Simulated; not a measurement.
The calculation used an electronic-structure code, DFT PBE, scalar-relativistic, plane waves, PAW. All cells share a 420 eV cutoff and Γ-centred k meshes spaced at most about 0.3 Å⁻¹ (about 0.25 or finer for metals, 2π included). No spin polarisation in the final relaxations.

Temperature and zero-point effects are left out. All come from trial cells, and lower structures may exist.

Question: Which of these relaxed structures of KTeF5 is the lowest in energy?
1. Space group P4/mmm (No. 123), tetragonal, a = 3.766 Å, c = 7.393 Å. K has 4 F at 2.66 Å and 8 F at 3.12 Å; Te is surrounded by 8 F at 2.24 Å; F on a site of symmetry 2mm has 2 Te at 2.24 Å, 1 F at 2.41 Å, 4 F at 2.66 Å, 2 F at 3.12 Å and 2 K at 3.12 Å; F on a site of symmetry 4/mmm is surrounded by 4 K at 2.66 Å and 8 F at 3.12 Å.
2. Space group Amm2 (No. 38), orthorhombic, a = 5.947 Å, b = 6.390 Å, c = 7.197 Å. Around K lie 4 F at 2.79 Å and 6 F at 2.99–3.03 Å; Te has 5 F at 1.92–2.01 Å; around F on a site of symmetry mm2 lie 1 Te at 1.92 Å, 4 F at 2.53 Å and 2 K at 3.03 Å; F on a site of symmetry 1 has 1 Te at 2.01 Å, 1 F at 2.53 Å, 2 F at 2.74–2.86 Å, 1 K at 2.79 Å and 1 K at 2.99 Å.

Answer: 2. It has space group Amm2 (No. 38); the next, 1, with space group P4/mmm (No. 123), lies 0.34 eV/atom higher. Counting F atoms around K and Te (those within 1.25 times the shortest such distance or 1.15 times the sum of covalent radii; a plus sign parts nearer from farther groups), the lowest has K 10, Te 5 and the next has K 4+8, Te 8.

Spin–orbit coupling, which can matter for Te, is left out. Cells relaxed within their symmetry can be saddle points. The Amm2 cell of KTeF5 came from shaking the P4/mmm one. The part of the Crystallography Open Database at hand lists KTeF5 in space group No. 57, which no cell shown has. Some structure types and database cells were kept out of the candidates from the start, so a known form may be missing.

Of two of the runs behind this (PBE cell relaxation; inputs of 7 atoms), the shorter took 16 s of wall time and the longer 42 s, on one thread of AMD EPYC 9R45 (Zen 5). Launch command: `dft run input.yaml --threads 1 --pin off --max-ram 2048MiB --backend cpu --events-out ev --progress --plain --runs-dir out`. The hosts were shared, so the times are rough. The program was a development build.
